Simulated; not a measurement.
Geometry optimisation: input, command and trajectory.

```yaml
crystal:
  lattice:
    - [0.0, 5.4595869727, 5.4595869727]
    - [5.4595869727, 0.0, 5.4595869727]
    - [5.4595869727, 5.4595869727, 0.0]
  atoms:
    - { symbol: Sr, position: [0.24318, 0.24318, 0.75682] }
    - { symbol: Sr, position: [0.75682, 0.75682, 0.24318] }
    - { symbol: Sr, position: [0.75682, 0.24318, 0.24318] }
    - { symbol: Sr, position: [0.24318, 0.75682, 0.75682] }
    - { symbol: Sr, position: [0.24318, 0.75682, 0.24318] }
    - { symbol: Sr, position: [0.75682, 0.24318, 0.75682] }
    - { symbol: Pt, position: [0.0, 0.0, 0.0] }
    - { symbol: Pb, position: [0.5, 0.5, 0.5] }
basis:
  ecutwfc: 420
kpoints:
  mp_grid: { grid: [4, 4, 4] }
hamiltonian:
  xc: pbe
scf:
  occupations: { method: gaussian, width: 0.1 }
  lower_state_search: "off"
output:
  forces: true
  stress: true
  eigenvalues: true
relax:
  adjacent_minimum: "off"
  f_tol: 0.04
  max_steps: 70
  cell: { stress_tol: 0.4 }
```

```bash
dft run input.yaml --threads 1 --pin off --max-ram 2560MiB --backend cpu --events-out ev --progress --plain --runs-dir out
```

The calculation used an electronic-structure code, DFT PBE, scalar-relativistic, plane waves, PAW.

Of 6 frames 6 are shown, positions in Å and forces in eV/Å; the SCF threshold varies from step to step. Steps run on the plane waves of an earlier cell, with a Pulay correction in the pressure. The basis is chosen afresh for the last frame, the zero of the energies, and at times for earlier ones too; energy and pressure can step there, also at an unchanged geometry. Here that happened at step 6 (-9 meV/atom, 0.3 GPa); frames between the last choice of the basis and such a step carry an error that grows, as the cell changes, to that size.

```xyz
8
Lattice="0.0000 5.4596 5.4596 5.4596 0.0000 5.4596 5.4596 5.4596 0.0000" Properties=species:S:1:pos:R:3:forces:R:3 pbc="T T T" step=1 free_energy_over_end_meV_per_atom=711.33 pressure_GPa=14.89
Sr    5.4596    5.4596    2.6553    0.0000    0.0000   -0.0722
Sr    5.4596    5.4596    8.2638    0.0000    0.0000    0.0722
Sr    2.6553    5.4596    5.4596   -0.0722    0.0000    0.0000
Sr    8.2638    5.4596    5.4596    0.0722    0.0000    0.0000
Sr    5.4596    2.6553    5.4596    0.0000   -0.0722    0.0000
Sr    5.4596    8.2638    5.4596    0.0000    0.0722    0.0000
Pt    0.0000    0.0000    0.0000    0.0000    0.0000    0.0000
Pb    5.4596    5.4596    5.4596    0.0000    0.0000    0.0000
8
Lattice="0.0000 5.7263 5.7263 5.7263 0.0000 5.7263 5.7263 5.7263 0.0000" Properties=species:S:1:pos:R:3:forces:R:3 pbc="T T T" step=2 free_energy_over_end_meV_per_atom=291.00 pressure_GPa=7.44
Sr    5.7263    5.7263    2.7677    0.0000    0.0000    0.0620
Sr    5.7263    5.7263    8.6848    0.0000    0.0000   -0.0620
Sr    2.7677    5.7263    5.7263    0.0620    0.0000    0.0000
Sr    8.6848    5.7263    5.7263   -0.0620    0.0000    0.0000
Sr    5.7263    2.7677    5.7263    0.0000    0.0620    0.0000
Sr    5.7263    8.6848    5.7263    0.0000   -0.0620    0.0000
Pt    0.0000    0.0000    0.0000    0.0000    0.0000    0.0000
Pb    5.7263    5.7263    5.7263    0.0000    0.0000    0.0000
8
Lattice="0.0000 5.9924 5.9924 5.9924 0.0000 5.9924 5.9924 5.9924 0.0000" Properties=species:S:1:pos:R:3:forces:R:3 pbc="T T T" step=3 free_energy_over_end_meV_per_atom=77.87 pressure_GPa=2.96
Sr    5.9924    5.9924    2.8916    0.0000    0.0000   -0.1069
Sr    5.9924    5.9924    9.0932    0.0000    0.0000    0.1069
Sr    2.8916    5.9924    5.9924   -0.1069    0.0000    0.0000
Sr    9.0932    5.9924    5.9924    0.1069    0.0000    0.0000
Sr    5.9924    2.8916    5.9924    0.0000   -0.1069    0.0000
Sr    5.9924    9.0932    5.9924    0.0000    0.1069    0.0000
Pt    0.0000    0.0000    0.0000    0.0000    0.0000    0.0000
Pb    5.9924    5.9924    5.9924    0.0000    0.0000    0.0000
8
Lattice="0.0000 6.2025 6.2025 6.2025 0.0000 6.2025 6.2025 6.2025 0.0000" Properties=species:S:1:pos:R:3:forces:R:3 pbc="T T T" step=4 free_energy_over_end_meV_per_atom=13.74 pressure_GPa=0.63
Sr    6.2025    6.2025    2.9698    0.0000    0.0000   -0.0780
Sr    6.2025    6.2025    9.4351    0.0000    0.0000    0.0780
Sr    2.9698    6.2025    6.2025   -0.0780    0.0000    0.0000
Sr    9.4351    6.2025    6.2025    0.0780    0.0000    0.0000
Sr    6.2025    2.9698    6.2025    0.0000   -0.0780    0.0000
Sr    6.2025    9.4351    6.2025    0.0000    0.0780    0.0000
Pt    0.0000    0.0000    0.0000    0.0000    0.0000    0.0000
Pb    6.2025    6.2025    6.2025    0.0000    0.0000    0.0000
8
Lattice="0.0000 6.2679 6.2679 6.2679 0.0000 6.2679 6.2679 6.2679 0.0000" Properties=species:S:1:pos:R:3:forces:R:3 pbc="T T T" step=5 free_energy_over_end_meV_per_atom=9.14 pressure_GPa=0.06
Sr    6.2679    6.2679    2.9872    0.0000    0.0000   -0.0362
Sr    6.2679    6.2679    9.5485    0.0000    0.0000    0.0362
Sr    2.9872    6.2679    6.2679   -0.0362    0.0000    0.0000
Sr    9.5485    6.2679    6.2679    0.0362    0.0000    0.0000
Sr    6.2679    2.9872    6.2679    0.0000   -0.0362    0.0000
Sr    6.2679    9.5485    6.2679    0.0000    0.0362    0.0000
Pt    0.0000    0.0000    0.0000    0.0000    0.0000    0.0000
Pb    6.2679    6.2679    6.2679    0.0000    0.0000    0.0000
8
Lattice="0.0000 6.2679 6.2679 6.2679 0.0000 6.2679 6.2679 6.2679 0.0000" Properties=species:S:1:pos:R:3:forces:R:3 pbc="T T T" step=6 free_energy_over_end_meV_per_atom=0.00 pressure_GPa=0.35
Sr    6.2679    6.2679    2.9872    0.0000    0.0000   -0.0376
Sr    6.2679    6.2679    9.5485    0.0000    0.0000    0.0376
Sr    2.9872    6.2679    6.2679   -0.0376    0.0000    0.0000
Sr    9.5485    6.2679    6.2679    0.0376    0.0000    0.0000
Sr    6.2679    2.9872    6.2679    0.0000   -0.0376    0.0000
Sr    6.2679    9.5485    6.2679    0.0000    0.0376    0.0000
Pt    0.0000    0.0000    0.0000    0.0000    0.0000    0.0000
Pb    6.2679    6.2679    6.2679    0.0000    0.0000    0.0000
```

The start puts this composition into another compound's structure type, which needn't suit it. The cell swells from 40.7 to 61.6 Å³ an atom, so the end can be far from any stable crystal. At the end the space group is Fm-3m (tolerance 0.05 Å).

Time: 2.1 min on 1 thread of Arm Neoverse N1, on a shared host, peak memory 0.7 GiB.

The k mesh is coarse. Spin–orbit coupling is left out, which can shift energies with elements as heavy as these.